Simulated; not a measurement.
Runs of the program on ZnP. The structure is cubic, space group Pm-3m (No. 221). The conventional cell has a = 3.419 Å, b = 3.419 Å, c = 3.419 Å, α = 90.00°, β = 90.00°, γ = 90.00°. Zn (site symmetry m-3m) is surrounded by 8 P at 2.96 Å. P (site symmetry m-3m) has 8 Zn at 2.96 Å as nearest neighbours. The cell was built by a generator and needn't be a form met in nature.

| task | level | cell | cutoff (eV) | points for each segment of the path | gap on the mesh (eV) | pressure (GPa) |
| --- | --- | --- | --- | --- | --- | --- |
| band structure | PBE | as given | 420 | 14 | none | -11.8 |
| band structure | PBEsol | as given | 420 | 14 | none | -14.8 |
| relaxation of cell and atoms | PBE | relaxed | 420 | - | none | 0.0 |
| band structure | r2SCAN | as given | 500 | 14 | none | -13.4 |
| band structure | LDA | as given | 420 | 14 | none | (b) |
| band structure | revPBE | as given | 420 | 14 | none | (a) |
| band structure | BLYP | as given | 420 | 14 | none | -6.6 |
| band structure | RPBE | as given | 420 | 14 | none | -10.1 |

Alike in all rows: potentials or basis built-in PAW; no spin polarisation; k mesh 8 × 8 × 8; smearing fermi-dirac 0.05 eV.

Q: Fill in the values left out.

A: (a) -10.6; (b) -16.2.

Caveats: the PAW data sets come from PBE, with cores solved anew for the run's functional, which leaves a small shift of forces and pressure (some runs); the potentials were made for another functional, which shifts forces and pressure (some runs); the plane-wave basis is chosen anew once the cell has moved, so the energies of steps on either side of that aren't comparable (some runs).

A k mesh can miss the band edges.

A gap of «none» marks a metal or a gap under the smearing width.

Not every run made on this cell is shown here.

Cost: 8 timed runs behind this (inputs of 2 atoms) took 1.2 to 3.9 s of wall time each (median 1.5 s), on 2 threads of Arm Neoverse V2. Of these: PBE band structure, 1.2 s; PBEsol band structure, 1.3 s; RPBE band structure, 1.4 s; revPBE band structure, 1.6 s; r2SCAN band structure, 3.4 s; PBE cell relaxation, 3.9 s. The times give a sense of scale, and aren't a controlled comparison. The hosts were shared, and the program was a development build.
